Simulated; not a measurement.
GaBSb2 as one 8-atom ordering (I-42d) on the zincblende lattice: a relaxation of cell and atoms (PBE). It starts from a guessed cell.

Input (YAML):
```yaml
crystal:
  lattice:
    - [-2.7813849218, 2.7813849218, 5.5627698436]
    - [2.7813849218, -2.7813849218, 5.5627698436]
    - [2.7813849218, 2.7813849218, -5.5627698436]
  atoms:
    - { symbol: B, position: [0.0, 0.0, 0.0] }
    - { symbol: Sb, position: [0.375, 0.375, 0.5] }
    - { symbol: B, position: [0.75, 0.25, 0.5] }
    - { symbol: Sb, position: [0.125, 0.625, 0.0] }
    - { symbol: Ga, position: [0.5, 0.5, 0.0] }
    - { symbol: Sb, position: [0.875, 0.875, 0.5] }
    - { symbol: Ga, position: [0.25, 0.75, 0.5] }
    - { symbol: Sb, position: [0.625, 0.125, 0.0] }
kpoints:
  mp_grid: { grid: [6, 6, 6] }
hamiltonian:
  xc: pbe
scf:
  occupations: { method: fermi_dirac, width: 0.02 }
relax:
  f_tol: 0.005
  cell: {}
```

Run as `dft run input.yaml --threads 4 --pin off --max-ram 6451MiB --backend cpu --events-out ev --progress --plain --runs-dir out`. It took 62 s on 4 threads of Intel(R) Xeon(R) Processor @ 2.50GHz (Skylake/Cascade Lake), with other jobs on the host, load about 0.7 per core; peak host memory 0.72 GiB.

Abridged output:
```
Functional definition: PBE
Crystal: 8 atoms, lattice volume = 172.137 Å³
Basis set: ecut = 420 eV, 3411 PW (Γ)
Bands: 56, of which v1, the nominal top of the filled ones, is band 46 counted from 1 (45 counted from 0)
Symmetry: 8 space group operations
Space group: I-42d (ITA 122)
k-points: 30 of 216 (time reversal used)
SCF 1 converged in 8 iterations: F = -33811.952891 eV  dr2 = 6.67e-9
relax step 1: F+E_penalty+E_count = -33811.95289127 eV  max|allowed force component| = 3.825e0 eV/Å  Δτ_max = 0.0000 Å  P = +10.711 GPa  Ω = 172.137 Å³
SCF 2 converged in 7 iterations: F = -33814.136801 eV  dr2 = 7.04e-7
relax step 2: F+E_penalty+E_count = -33814.13680105 eV  max|allowed force component| = 9.722e-1 eV/Å  Δτ_max = 0.1969 Å  P = +3.155 GPa  Ω = 180.342 Å³
SCF 3 converged in 7 iterations: F = -33814.355525 eV  dr2 = 1.11e-7
relax step 3: F+E_penalty+E_count = -33814.35552498 eV  max|allowed force component| = 1.276e-1 eV/Å  Δτ_max = 0.0724 Å  P = +0.926 GPa  Ω = 184.879 Å³
SCF 4 converged in 6 iterations: F = -33814.382371 eV  dr2 = 1.70e-7
relax step 4: F+E_penalty+E_count = -33814.38237093 eV  max|allowed force component| = 9.309e-3 eV/Å  Δτ_max = 0.0094 Å  P = +0.077 GPa  Ω = 187.294 Å³
SCF 5 converged in 5 iterations: F = -33814.382369 eV  dr2 = 1.07e-8
relax step 5: F+E_penalty+E_count = -33814.38236886 eV  max|allowed force component| = 1.588e-3 eV/Å  Δτ_max = 0.0007 Å  P = +0.003 GPa  Ω = 187.505 Å³
SCF 6 converged in 7 iterations: F = -33814.388735 eV  dr2 = 2.31e-11
relax step 6: F+E_penalty+E_count = -33814.38873459 eV  max|allowed force component| = 1.681e-3 eV/Å  Δτ_max = 0.0000 Å  P = +0.012 GPa  Ω = 187.505 Å³  (SCF on a basis re-selected at this cell)
SCF converged after 7 iterations
Free energy (F): -33814.388735 eV
Fermi energy:    8.961394 eV
--- Forces (eV/Å), atoms counted from 1 ---
  atom   1  B       0.00000      0.00000      0.00000
  atom   2  Sb    -0.00168      0.00000      0.00000
  atom   3  B       0.00000      0.00000      0.00000
  atom   4  Sb      0.00000    -0.00168      0.00000
  atom   5  Ga      0.00000      0.00000      0.00000
  atom   6  Sb      0.00168      0.00000      0.00000
  atom   7  Ga      0.00000      0.00000      0.00000
  atom   8  Sb      0.00000      0.00168      0.00000
--- Stress (GPa, compression-positive) ---
        0.017498       0.000000       0.000000
        0.000000       0.017498       0.000000
        0.000000       0.000000       0.000091
  P = ⅓ Tr σ = 0.0117 GPa (0.117 kbar)
--- Relaxed structure (5 steps of the walk, 5 accepted, 1 SCFs on fresh bases) ---
  F+E_penalty+E_count = -33814.38873459 eV   max|allowed force component| = 1.681e-3 eV/Å
  cell:  # Å, volume = 187.5048 Å³
    - [-2.889257, 2.889257, 5.615391]
    - [2.889257, -2.889257, 5.615391]
    - [2.889257, 2.889257, -5.615391]
  atoms:
    - { symbol: B, position: [0.000000, 0.000000, 0.000000] }
    - { symbol: Sb, position: [0.375000, 0.324768, 0.449768] }
    - { symbol: B, position: [0.750000, 0.250000, 0.500000] }
    - { symbol: Sb, position: [0.074768, 0.625000, -0.050232] }
    - { symbol: Ga, position: [0.500000, 0.500000, 0.000000] }
    - { symbol: Sb, position: [0.875000, 0.925232, 0.550232] }
    - { symbol: Ga, position: [0.250000, 0.750000, 0.500000] }
    - { symbol: Sb, position: [0.675232, 0.125000, 0.050232] }
```

In 5 steps the volume changed by +8.9 %; between the first SCF and the last, each on a basis chosen for its cell, the energy fell by 304 meV an atom. Final cell: space group I-42d (No. 122), tetragonal; a = 5.779 Å, c = 11.231 Å in the conventional setting, 23.44 Å³ an atom. B has 4 Sb at 2.32 Å; Sb has 2 B at 2.32 Å and 2 Ga at 2.66 Å; Ga has 4 Sb at 2.66 Å.

Note: simulated data, non-magnetic, for a generated structure that need not be the stable one.
